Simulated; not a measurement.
## Relaxing HfSb2

Computed with DFT PBE, scalar-relativistic, plane waves, PAW.

HfSb2 was placed on the CaC2 structure type (I4/mmm, No. 139), with Hf in place of Ca, Sb in place of C, at a guessed volume.

The final relaxation ran on this input, with the default PAW datasets:

```yaml
crystal:
  lattice:
    - [-1.9017313568, 1.9017313568, 4.7907750296]
    - [1.9017313568, -1.9017313568, 4.7907750296]
    - [1.9017313568, 1.9017313568, -4.7907750296]
  atoms:
    - { symbol: Hf, position: [0.0, 0.0, 0.0] }
    - { symbol: Sb, position: [0.658825283, 0.658825283, 0.0] }
    - { symbol: Sb, position: [0.341174717, 0.341174717, 0.0] }
basis:
  ecutwfc: 420
kpoints:
  mp_grid: { grid: [18, 18, 18] }
hamiltonian:
  xc: pbe
scf:
  occupations: { method: gaussian, width: 0.1 }
output:
  forces: true
  stress: true
  eigenvalues: true
relax:
  adjacent_minimum: "off"
  f_tol: 0.01
  max_steps: 80
  cell: { stress_tol: 0.05 }
```

Launched as:

```bash
dft run input.yaml --threads 1 --pin off --max-ram 2560MiB --backend cpu --events-out ev --progress --plain --runs-dir out
```

Time: 3.4 min on 1 thread of Arm Neoverse V2 (shared host), peak memory 1 GiB.

End of the output:

```
SCF converged after 3 iterations
Free energy (F): -28691.339760 eV
Harris-Foulkes:  -28691.339760 eV  (|F-HF|=2.91e-11)
Internal energy: -28691.332602 eV  (E = F + TS)
E sigma→0 (E₀):  -28691.336181 eV
Entropy (-TS):   -0.007157 eV (-2.386 meV/atom)
Fermi energy:    15.917634 eV
--- Per-component energies (eV) ---
  E_band       = -246.442708
  E_kinetic    = 838.039035
  E_local      = -8379.721419  (includes V_loc(G=0)·N_el)
  E_nonlocal   = -519.064809
  E_hartree    = 3919.449705
  E_xc         = -577.548273
  E_vxc        = -459.942181  (∫ρ·V_xc dr)
  E_paw        = -16078.327766  (= ΣΔE_a)
  E_vpaw       = 435.347502  (= ΣTr[D̂ρ^β])
  E_aug_tail   = -0.000004  (compensation charges beyond the density's cutoff)
  E_ewald      = -7894.159071
  E_smearing   = -0.007157  (= −TS)
  E_closure    =  0.000000  (closes the sum)
  Σ components = -28691.339760   (vs F -28691.339760, Δ=0.00e0)
--- Forces (eV/Å), atoms counted from 1 ---
  atom   1  Hf     0.00000000     0.00000000     0.00000000
  atom   2  Sb     0.00000000     0.00000000    -0.00114715
  atom   3  Sb     0.00000000     0.00000000     0.00114715
  max |Σ_I F_I| component: 6.94e-18 eV/Å
--- Stress (GPa, compression-positive) ---
       -0.001023       0.000000       0.000000
        0.000000      -0.001023       0.000000
        0.000000       0.000000      -0.013958
  P = ⅓ Tr σ = -0.0053 GPa (-0.053 kbar)
--- Relaxed structure (3 steps of the walk, 2 accepted, 1 SCFs on fresh bases) ---
  F+E_penalty+E_count = -28691.33975983 eV   max|allowed force component| = 1.147e-3 eV/Å   (the final SCF, on the basis selected at the relaxed cell)
  cell:  # Å, volume = 69.3617 Å³
    - [-1.902746, 1.902746, 4.789588]
    - [1.902746, -1.902746, 4.789588]
    - [1.902746, 1.902746, -4.789588]
  atoms:
    - { symbol: Hf, position: [0.000000, 0.000000, 0.000000] }
    - { symbol: Sb, position: [0.658695, 0.658695, 0.000000] }
    - { symbol: Sb, position: [0.341305, 0.341305, 0.000000] }
```

Total energies depend on the potentials used, so only differences within one code and one set of settings carry meaning.

The result has space group I4/mmm (No. 139). Hf is coordinated by 10 Sb at 3.09–3.27 Å and 4 Hf at 3.81 Å; around Sb lie 5 Sb at 3.04–3.21 Å, 5 Hf at 3.09–3.27 Å and 4 Sb at 3.81 Å.

Against the elements it lies at -0.33 eV/atom. Formation energies are uncorrected and refer to the elements' standard structures at the same level.

For metals, differences of a few meV/atom aren't resolved. Spin–orbit coupling is left out.

Symmetry constrained the relaxation, so the result can be a saddle point.